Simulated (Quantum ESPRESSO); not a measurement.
## CuF2 in Quantum ESPRESSO: the effect of functional

The system is CuF2.

```
Cu F
1.0
     2.59395   -1.59014    0.00000
     2.59395    1.59014    0.00000
    -0.00255    0.00000    3.65801
Cu F
1 2
Direct
  0.00000 0.00000 0.00000
  0.68790 0.68790 0.28890
  0.31210 0.31210 0.71110
```

The cell comes from a database or a generator and needn't be the stable form of this composition.

Alike in all runs:

- Program: Quantum ESPRESSO 7.5
- Task: single point
- Potentials or basis: unnamed-code NC SR PBE
- Cutoff: 1320 eV
- Density cutoff: 5279 eV
- k mesh: 7 × 7 × 5
- Occupations: gaussian, width 0.05 eV
- Spin: collinear spin, ferromagnetic start
- Starting moments: [1.0, 0.0, 0.0] μB
- Hubbard terms: Cu d U = 3 eV

```csv
functional,gap on the mesh (eV),pressure (GPa),largest force (eV/Å)
LDA,0.41,-4.2,1.80
PBEsol,?,?,?
revPBE,0.92,14.2,1.57
RPBE,0.94,15.8,1.56
PW91,0.86,8.9,1.62
```

**Question.** What does the run with functional PBEsol give?

**Answer.** gap on the mesh 0.69 eV; pressure 2.7 GPa; largest force 1.70 eV/Å.

Caveats: the potentials were made for another functional, which shifts forces and pressure; an odd mesh through Γ misses points on the zone boundary, where band edges often lie; a cell with one magnetic atom can't hold antiferromagnetic order, which such compounds often take.

Runs at the PBE level aren't shown here.

Wall time of the runs with 3 atoms in the input: PBEsol+U single point, 2.8 min; revPBE+U single point, 2.8 min; RPBE+U single point, 2.8 min; LDA+U single point, 2.8 min; PW91+U single point, 3.1 min. They ran on 2 MPI ranks of Arm Neoverse N1. Each time covers all that its run computed. The hosts were shared with other jobs, which can slow a run.
